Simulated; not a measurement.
S vacancy in NaGdS2

Level of theory: PBEsol+U (Gd 6 eV), collinear spin, scalar-relativistic; plane waves to 420 eV (PAW set soft_2), k-mesh 2×2×2.

The relaxed host crystal (Kohn–Sham gap 1.81 eV):

```xyz
4
Lattice="1.9924 1.1503 6.5877 -1.9924 1.1503 6.5877 0.0000 -2.3006 6.5877" Properties=species:S:1:pos:R:3 pbc="T T T"
Na    0.0000    0.0000    9.8815
Gd    0.0000    0.0000    0.0000
S     0.0000    0.0000    5.0730
S     0.0000    0.0000   14.6900
```

Supercell of 16 atoms, rows of the matrix [[-2,2,0],[-2,0,2],[-1,1,1]] times the cell vectors; S vacancy at (0.257, 0.257, 0.257) in fractions of the cell above. Atoms are relaxed at the host's cell, from a start shaken by 0.03 Å near the defect. The cell loses 1 of its 8 S, so this is a heavily defective crystal.

Question: How does the lattice relax around the defect, and where do the electrons go?

Answer: Distances from the empty S site (Å), by shell of the perfect crystal:

```csv
shell,perfect crystal,"relaxed, charge 0"
3 Gd,2.75,2.81
3 Na,2.91,2.91
```

```csv
charge,moment of the cell (μB),gap of the cell on the mesh (eV),carriers
0,29.00,0.00,in a band of the host or near its edge
```

On this mesh the host's own supercell has a gap of 1.79 eV.

At charge 0 a carrier lies in a band of the host or at its edge (levels aligned by the semicore states), so it isn't shown to be bound to the defect (semilocal functionals spread carriers too far and can miss a bound one), and no level is taken from that state. 

No formation energy is given, since the neutral cell holds a carrier in a band.

Relaxed cell at charge 0:

```
NaGdS2 V_S charge 0
1.0
    -7.9695    0.0000    0.0000
    -3.9848   -6.9018    0.0000
    -3.9848   -2.3006    6.5877
Na Gd S
4 4 7
Direct
  0.0022 0.0003 0.4979
  0.5028 0.9986 0.4986
  0.0008 0.5006 0.4987
  0.5024 0.5005 0.4990
  0.5021 0.5003 0.9981
  0.9972 0.5037 0.0044
  0.5055 0.9954 0.0045
  0.9972 0.9954 0.0044
  0.7465 0.2423 0.7673
  0.2441 0.7447 0.7673
  0.7465 0.7446 0.7673
  0.7573 0.7555 0.2325
  0.2584 0.7575 0.2282
  0.7593 0.2567 0.2282
  0.2584 0.2566 0.2282
```

Caveats: bands were filled unevenly over the k points at some point of the run; open f or d shells may hold a state above the lowest; semilocal functionals make gaps too small, which shifts levels too; small supercell, so energies and levels can be off by tenths of an eV; one random start near the defect, so other minima are possible.

Timing: 5 of the runs behind this (inputs of 4 to 16 atoms) needed 4.4 to 26 s of wall time each (median 7.8 s), on 8 threads of Intel Xeon 6975P-C (Granite Rapids). Among them: PBEsol+U single point (16 atoms), 4.4 s; PBEsol+U cell relaxation (2 runs, 4 atoms), 7.8 to 11 s each; PBEsol+U relaxation (15 atoms), 26 s. Launch command: `dft run input.yaml --threads 8 --pin off --max-ram 14336MiB --backend cpu --events-out ev --progress --plain --runs-dir out`. This isn't a like-for-like benchmark. The machines were shared with other jobs. The program was a development build.
